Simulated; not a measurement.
# zincblende-structured RuAs

Level of theory: DFT, r²SCAN, scalar-relativistic, no spin polarisation; plane waves to 500 eV with PAW datasets, Γ-centred 10×10×10 mesh, 0.05 eV Gaussian smearing; PAW files: the program's generated set soft_2.

```cif
data_structure
_symmetry_space_group_name_H-M 'P 1'
_symmetry_Int_Tables_number 1
_cell_length_a 3.8395
_cell_length_b 3.8395
_cell_length_c 3.8395
_cell_angle_alpha 60.000
_cell_angle_beta 60.000
_cell_angle_gamma 60.000
_cell_volume 40.02
loop_
_atom_site_label
_atom_site_type_symbol
_atom_site_fract_x
_atom_site_fract_y
_atom_site_fract_z
_atom_site_occupancy
Ru1 Ru 0.00000 0.00000 0.00000 1
As1 As 0.25000 0.25000 0.25000 1
```

The cell came from substitution into a structure type; no database entry of this phase was matched, which doesn't show that none exists.

```
Space group                          : F-43m (No. 216)
Volume                               : 20.01 Å³/atom
Band gap                             : zero (metallic)
Density of states at the Fermi level : 0.47 states/(eV·atom)
Bader charges                        : Ru 0.00; As 0.00 e
Pressure derivative B0′              : 4.7
```

Question: Fill in the bulk modulus (Birch–Murnaghan) (r²SCAN).

Answer: 137 GPa.

With 31 valence electrons in the calculation's cell and no magnetic order, the bands, two electrons each, can't all be full or empty: band theory demands a metal. (Only strong correlation, outside this picture, could make a Mott insulator of it.)

Spin polarisation wasn't tried.

Cost: 6 of the runs behind this (r2SCAN single point; inputs of 2 atoms) took 4.3 to 29 s of wall time each (median 4.5 s), on 2 threads of Arm Neoverse V1. Launch command: `dft run input.yaml --threads 2 --pin off --max-ram 2662MiB --backend cpu --events-out ev --progress --plain --runs-dir out`. The hosts were shared, and the program was a development build.
